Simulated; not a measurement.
input.yaml

```yaml
crystal:
  lattice:
    - [14.0, 0.0, 0.0]
    - [0.0, 14.4, 0.0]
    - [0.0, 0.0, 14.8]
  atoms:
    - { symbol: Co, position: [0.5, 0.5, 0.5], spin: 3.0 }
  symmetry: { detect: false, time_reversal: true }
hamiltonian:
  xc: pbesol
  pseudopotentials:
    kind: paw
    paw:
      Co: "pseudopotentials/Co.paw"
basis:
  ecutwfc: 420
  fft_grid_basis: typed
kpoints:
  mp_grid: { grid: [1, 1, 1], shift: [0, 0, 0] }
magnetization:
  spin_polarized: true
scf:
  occupations: { method: fermi_dirac, width: 0.01 }
```

Terminal output

```
Warning: the record states the generating functional pbe (its physics header spells it `PBE`), which answers neither for hamiltonian.xc's functional nor for the pbesol family's — results may be inconsistent (PPs are generated against a specific XC)
Engine: dft, aarch64-unknown-linux-gnu
Pseudopotentials: kind: paw
Pseudopotential: Co, paw, valence charge 17, recommended cutoff 420 eV (normal) 
Functional definition: PBEsol
  exchange = pbesol_x
  correlation = pbesol_c
Crystal: 1 atoms, lattice volume = 2983.680 Å³
Basis set: ecut = 420 eV, 58327 PW (Γ)
Bands: 14, of which v1, the nominal top of the filled ones, is band 9 counted from 1 (8 counted from 0)
Symmetry: 1 space group operations
k-points: 1
Non-local potential: Co, projectors of the file, l = 0: 3, l = 1: 2, l = 2: 3, l = 3: 1
PAW form: soft (Blöchl's): semilocal exchange-correlation on the pseudo side does not see the compensation charge
PAW frozen core: Co, regenerated for the run's functional, and the local potential with it (the file was generated under x = pbe(κ = 0.804, μ = 0.2195149727645171), c = pbe(β = 0.06672455060314922))
PAW one-centre angular grid: Co, 590 points (default); XC on 64 Gauss nodes
Initial density: superposition of atomic densities (neutral atoms: chi_scale 0, normalization atom)
Starting moments: Σ|m| = 3 μB on 1 of 1 site
Initial wavefunctions: pseudopotential atomic-orbital guess
Functional: x = pbesol(κ = 0.804, μ = 0.12345679012345678), c = pbesol(β = 0.046)
SCF iter   1: F=—  HF=-5086.155506 eV  |F-HF|=—  |Δ(HF+E_count)|=         —  Δρ=7.63e-3 (↑1.55e-3 ↓7.63e-3)  dr2=1.97e0  dr2_m=2.56e-1  M=3.000 μB ∫|m|=3.014 μB  β_m=0.30  ethr=3.10e-3  ⟨swp⟩=8.0  Hψ=214  notcnv=0
Mixer restart at iter 1: flushing history
SCF iter   2: F=—  HF=-5086.568013 eV  |F-HF|=—  |Δ(HF+E_count)|=   4.13e-1  Δρ=2.31e-3 (↑2.31e-3 ↓8.31e-4)  dr2=7.35e-2  dr2_m=2.77e-2  M=3.000 μB ∫|m|=3.017 μB  β_m=0.29  ethr=3.10e-3  ⟨swp⟩=3.0  Hψ=90  notcnv=0
SCF iter   3: F=—  HF=-5086.487493 eV  |F-HF|=—  |Δ(HF+E_count)|=   8.05e-2  Δρ=2.07e-3 (↑1.04e-3 ↓2.07e-3)  dr2=7.72e-2  dr2_m=6.20e-2  M=3.000 μB ∫|m|=3.015 μB  β_m=0.30  ethr=4.32e-4  ⟨swp⟩=2.5  Hψ=57  notcnv=0
SCF iter   4: F=—  HF=-5086.601771 eV  |F-HF|=—  |Δ(HF+E_count)|=   1.14e-1  Δρ=1.20e-3 (↑1.20e-3 ↓7.94e-4)  dr2=8.37e-3  dr2_m=2.39e-2  M=3.000 μB ∫|m|=3.014 μB  β_m=0.64  ethr=4.32e-4  ⟨swp⟩=3.5  Hψ=58  notcnv=0
SCF iter   5: F=—  HF=-5086.825211 eV  |F-HF|=—  |Δ(HF+E_count)|=         —  Δρ=6.26e-3 (↑1.97e-4 ↓6.26e-3)  dr2=1.91e-1  dr2_m=2.69e-1  M=3.000 μB ∫|m|=3.039 μB  β_m=0.70  ethr=4.92e-5  ⟨swp⟩=4.5  Hψ=95  notcnv=0
Mixer restart at iter 5: flushing history
SCF iter   6: F=—  HF=-5087.097404 eV  |F-HF|=—  |Δ(HF+E_count)|=   2.72e-1  Δρ=2.33e-3 (↑2.06e-4 ↓2.33e-3)  dr2=4.26e-2  dr2_m=3.97e-2  M=3.000 μB ∫|m|=3.041 μB  β_m=0.85  ethr=4.92e-5  ⟨swp⟩=4.5  Hψ=82  notcnv=0
SCF iter   7: F=—  HF=-5087.200657 eV  |F-HF|=—  |Δ(HF+E_count)|=   1.03e-1  Δρ=3.27e-3 (↑2.30e-3 ↓3.27e-3)  dr2=5.87e-1  dr2_m=9.58e-3  M=3.000 μB ∫|m|=3.048 μB  β_m=0.55  ethr=4.92e-5  ⟨swp⟩=5.0  Hψ=94  notcnv=0  recentre
...
SCF iter   3: F=—  HF=-5087.149233 eV  |F-HF|=—  |Δ(HF+E_count)|=   7.26e-5  Δρ=1.05e-4 (↑3.88e-5 ↓1.05e-4)  dr2=1.32e-4  dr2_m=9.42e-5  M=3.000 μB ∫|m|=3.042 μB  β_m=0.24  ethr=9.86e-6  ⟨swp⟩=2.0  Hψ=48  notcnv=0
SCF iter   4: F=—  HF=-5087.149333 eV  |F-HF|=—  |Δ(HF+E_count)|=   1.00e-4  Δρ=9.15e-5 (↑2.38e-5 ↓9.15e-5)  dr2=8.93e-5  dr2_m=6.90e-5  M=3.000 μB ∫|m|=3.042 μB  β_m=0.13  ethr=7.79e-7  ⟨swp⟩=1.5  Hψ=30  notcnv=0
SCF iter   5: F=—  HF=-5087.149500 eV  |F-HF|=—  |Δ(HF+E_count)|=   1.67e-4  Δρ=7.30e-5 (↑8.43e-6 ↓7.30e-5)  dr2=5.00e-5  dr2_m=4.27e-5  M=3.000 μB ∫|m|=3.042 μB  β_m=0.20  ethr=5.25e-7  ⟨swp⟩=2.5  Hψ=46  notcnv=0
SCF iter   6: F=—  HF=-5087.149806 eV  |F-HF|=—  |Δ(HF+E_count)|=   3.06e-4  Δρ=5.00e-5 (↑1.35e-5 ↓5.00e-5)  dr2=2.00e-5  dr2_m=2.10e-5  M=3.000 μB ∫|m|=3.042 μB  β_m=0.52  ethr=2.94e-7  ⟨swp⟩=2.5  Hψ=57  notcnv=0
SCF iter   7: F=—  HF=-5087.149937 eV  |F-HF|=—  |Δ(HF+E_count)|=   1.31e-4  Δρ=4.37e-5 (↑9.97e-6 ↓4.37e-5)  dr2=1.60e-5  dr2_m=1.62e-5  M=3.000 μB ∫|m|=3.042 μB  β_m=0.76  ethr=1.17e-7  ⟨swp⟩=3.5  Hψ=77  notcnv=0
SCF iter   8: F=—  HF=-5087.149955 eV  |F-HF|=—  |Δ(HF+E_count)|=   1.81e-5  Δρ=2.10e-5 (↑6.52e-6 ↓2.10e-5)  dr2=1.24e-5  dr2_m=2.00e-6  M=3.000 μB ∫|m|=3.042 μB  β_m=0.70  ethr=9.38e-8  ⟨swp⟩=2.0  Hψ=51  notcnv=0
SCF iter   9: F=—  HF=-5087.149964 eV  |F-HF|=—  |Δ(HF+E_count)|=   8.47e-6  Δρ=1.03e-5 (↑1.28e-6 ↓1.03e-5)  dr2=2.03e-6  dr2_m=7.66e-7  M=3.000 μB ∫|m|=3.042 μB  β_m=0.85  ethr=7.31e-8  ⟨swp⟩=2.5  Hψ=51  notcnv=0
SCF iter  10: F=—  HF=-5087.149965 eV  |F-HF|=—  |Δ(HF+E_count)|=   8.98e-7  Δρ=4.95e-6 (↑3.26e-7 ↓4.95e-6)  dr2=4.36e-7  dr2_m=1.69e-7  M=3.000 μB ∫|m|=3.042 μB  β_m=0.92  ethr=1.19e-8  ⟨swp⟩=2.0  Hψ=40  notcnv=0
SCF iter  11: F=—  HF=-5087.149965 eV  |F-HF|=—  |Δ(HF+E_count)|=   1.97e-7  Δρ=1.16e-6 (↑4.73e-7 ↓1.16e-6)  dr2=3.19e-8  dr2_m=1.01e-8  M=3.000 μB ∫|m|=3.042 μB  β_m=0.96  ethr=2.57e-9  ⟨swp⟩=2.0  Hψ=37  notcnv=0
SCF iter  12: F=—  HF=-5087.149965 eV  |F-HF|=—  |Δ(HF+E_count)|=   3.40e-9  Δρ=1.17e-6 (↑3.07e-7 ↓1.17e-6)  dr2=3.22e-8  dr2_m=7.91e-9  M=3.000 μB ∫|m|=3.042 μB  β_m=0.82  ethr=1.88e-10  ⟨swp⟩=2.5  Hψ=46  notcnv=0
SCF iter  13: F=-5087.149965 eV  HF=-5087.149965 eV  |F-HF|=5.67e-10  |Δ(HF+E_count)|=   1.01e-8  Δρ=7.34e-7 (↑3.51e-8 ↓7.34e-7)  dr2=6.65e-9  dr2_m=3.89e-9  M=3.000 μB ∫|m|=3.042 μB  ethr=1.88e-10  ⟨swp⟩=3.0  Hψ=92  notcnv=0
SCF 2 converged in 13 iterations: F = -5087.149965 eV  dr2 = 6.65e-9
iteration 13: the least curvature of the free energy that was read at this close is 0.001 (0.048 in the run's own bands): near zero (its residual is 0.002), and the free energy falls along no way that was tried (none was if the reading's last walks met no value under 0.05)
The result is that of the SCF that stage 1 started: 0.0037 eV lower in free energy than the state whose close was followed first; 25 iterations were spent on what was left
SCF converged after 13 iterations
Magnetization: 3.0000 μB (10.0000 up, 7.0000 down)
Absolute magnetization: 3.0406 μB (∫|ρ↑−ρ↓|, with the PAW one-centre terms)
Spin contamination: 0.0032 ħ² per cell (⟨S²⟩ above its minimum at these occupations)
Per-site moments (μB) at R_I (Å): [(3.0000017443808336, 5.775)]
Free energy (F): -5087.149965 eV
Harris-Foulkes:  -5087.149965 eV  (|F-HF|=5.67e-10)
Internal energy: -5087.149965 eV  (E = F + TS)
E sigma→0 (E₀):  -5087.149965 eV
Entropy (-TS):   -0.000000 eV (-0.000 meV/atom)
Fermi energy:    -3.891526 eV
--- Per-component energies (eV) ---
  E_band       = -613.778129
  E_kinetic    = 447.454552
  E_local      = -7075.810240  (includes V_loc(G=0)·N_el)
  E_nonlocal   = 474.361593
  E_hartree    = 3121.344321
  E_xc         = -149.789029
  E_vxc        = -193.740579  (∫ρ·V_xc dr)
  E_paw        = -1495.136426  (= ΣΔE_a)
  E_vpaw       = -508.738316  (= ΣTr[D̂ρ^β])
  E_aug_tail   = 0.000060  (compensation charges beyond the density's cutoff)
  E_ewald      = -409.763215
  E_core_change = 0.188419  (= ΣΔE_core)
  E_smearing   = -0.000000  (= −TS)
  E_closure    = 0.000000  (closes the sum)
  Σ components = -5087.149965   (vs F -5087.149965, Δ=0.00e0)
--- Band table (eV) ---
  k-point 0 ↑: bands = ["-99.3919", "-62.9137", "-62.8530", "-62.8526", "-6.6036", "-6.6033", "-6.0286", "-5.5511", "-5.5509", "-4.9530", "-1.1640", "-0.9335", "-0.9320", "-0.0923"]
  k-point 0 ↓: bands = ["-96.8924", "-60.5080", "-60.3459", "-60.3458", "-4.1642", "-4.1640", "-4.0562", "-3.7268", "-3.2231", "-3.2227", "-0.4605", "-0.4579", "-0.1820", "-0.0189"]
```

Command:

```sh
dft run input.yaml --threads 4 --pin off --max-ram 8192MiB --backend cpu --events-out ev --progress --plain --runs-dir out
```

On 4 threads of Arm Neoverse V2 (shared host) this took about 31 s of wall time and 120 s of CPU time, with 1.6 GiB at the peak.
